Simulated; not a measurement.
# 6 guesses for Zn₆O and where they end

These are results of an electronic-structure code, DFT PBE, scalar-relativistic, plane waves, PAW, not measurements. All cells share a 420 eV cutoff and Γ-centred k meshes spaced about 0.3 Å⁻¹ or finer (0.25 for metals, 2π included). No spin polarisation in the final relaxations.

Each guess was relaxed in cell and atoms at zero pressure, within the symmetry of its start. Temperature and zero-point effects are left out. Coordination counts Zn atoms around O (those within 1.25 times the shortest such distance or 1.15 times the sum of covalent radii, 1.27 where that leaves under three).

```csv
guess,made from,start group,V start (Å³/atom),end group,V end (Å³/atom),coordination at the end,gap on mesh (eV),E over the lowest end (meV/atom)
1,a cell proposed by chemical analogy,P-31c,13.2,P-31c,14.4,O 6,0,100
2,TeF6 type,R-3,13.4,?,?,?,?,?
3,random cell,I4/mmm,15.0,I4/mmm,16.9,O 4,0,79
4,a cell proposed by chemical analogy,P-3m1,13.2,P-3m1,14.0,O 6,0,13
5,a cell proposed by chemical analogy,P3m1,13.2,P3m1,14.7,O 4,0,0
6,random cell,R-3m,15.7,R-3m,14.4,O 2,0,132
```

Guess 2 as it starts:

```
CELL_PARAMETERS angstrom
2.45028 1.41467 4.49497
-2.45028 1.41467 4.49497
0.00000 -2.82935 4.49497
ATOMIC_POSITIONS crystal
Zn 0.37179 0.08436 0.77414
Zn 0.08436 0.77414 0.37179
Zn 0.22586 0.62821 0.91564
Zn 0.91564 0.22586 0.62821
Zn 0.62821 0.91564 0.22586
Zn 0.77414 0.37179 0.08436
O 0.00000 0.00000 0.00000
```

**Question.** Predict the end of this guess and its energy over the lowest end.

**Answer.** It ends in space group R-3 (No. 148), with a = 5.112 Å, c = 13.402 Å, 14.4 Å³/atom and no gap. It lies 100 meV/atom over the lowest end, within the noise of guess 1 and below guess 6. Counting Zn atoms around O, this end has O 6 and the lowest (guess 5) has O 4.

```cif
data_structure
_symmetry_space_group_name_H-M 'R-3:H'
_symmetry_Int_Tables_number 148
_cell_length_a 5.1122
_cell_length_b 5.1122
_cell_length_c 13.4017
_cell_angle_alpha 90.000
_cell_angle_beta 90.000
_cell_angle_gamma 120.000
_cell_volume 303.32
loop_
_atom_site_label
_atom_site_type_symbol
_atom_site_symmetry_multiplicity
_atom_site_Wyckoff_symbol
_atom_site_fract_x
_atom_site_fract_y
_atom_site_fract_z
_atom_site_occupancy
Zn1 Zn 18 f 0.02139 0.69578 0.24586 1
O1 O 3 a 0.00000 0.00000 0.00000 1
```

Formation energies are uncorrected and refer to the elements' standard structures at the same level (O₂ as a molecule).

**Question.** Is the lowest end bound against the elements?

**Answer.** Yes: its formation energy is −0.29 eV/atom. A negative formation energy is needed for stability but isn't enough: competing phases decide.

For metals, differences of a few meV/atom aren't resolved. Cells relaxed within their symmetry can be saddle points. A lower structure may well exist outside this small set. Some candidate types were left out of the draw beforehand, so a known form may be missing.

The negative formation energy, −0.29 eV/atom, reflects strong Zn–O bonding, but it doesn't make Zn₆O a plausible compound. Wurtzite ZnO is the familiar oxide and zinc metal dissolves very little oxygen, so even the lowest end would probably separate into Zn and ZnO. Oxygen needs only two of the twelve Zn 4s electrons; the rest stay in a metallic sp band, so the missing gap follows from composition. With its 3d shell filled, zinc also lacks the partly empty d states that help titanium and zirconium hold interstitial oxygen.

Fourfold oxygen, as in ZnO, gives the lowest end, but coordination alone doesn't set the order: guess 4, with sixfold oxygen, lies only 13 meV/atom higher, while guess 3, with fourfold oxygen, lies at 79. The arrangement of the zinc framework and the strain oxygen puts on it probably matter as much. The matching energies and volumes of guesses 1 and 2 suggest closely related local structures that differ mainly in stacking.

Time and hardware: 12 of the runs behind this (PBE cell relaxation; inputs of 7 to 14 atoms) needed 29 s to 3.9 min of wall time each (median 69 s), on one thread of Arm Neoverse V2. Launch command: `dft run input.yaml --threads 1 --pin off --max-ram 2560MiB --backend cpu --events-out ev --progress --plain --runs-dir out`. The hosts were shared, so the times are rough. The program was a development build.
